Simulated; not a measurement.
# Structure optimisation: caesium, simple cubic

These are results of an electronic-structure code, DFT, RPBE, plane waves (420 eV) with PAW, scalar-relativistic, not measurements. (PAW data from PBE, frozen cores regenerated.)

k-point mesh 7×7×7, Fermi-Dirac smearing 0.1 eV, no spin polarisation. Cell and atoms relax.

Starting structure:

```
Cs
1.0
     4.92260    0.00000    0.00000
     0.00000    4.92260    0.00000
     0.00000    0.00000    4.92260
Cs
1
Cartesian
  0.0000 0.0000 0.0000
```

Q: The pressure at the start is 0.3 GPa. By how much does the volume change?

A: From 119.28 to 142.97 Å³ per atom, 19.9 %. The final cell has a = 5.229 Å.

Q: How much energy does the relaxation gain?

A: 22.1 meV per atom.

Cost: the RPBE relaxation behind this took 3.1 s of wall time on 2 threads of Arm Neoverse V2. The host was shared, and the program was a development build.
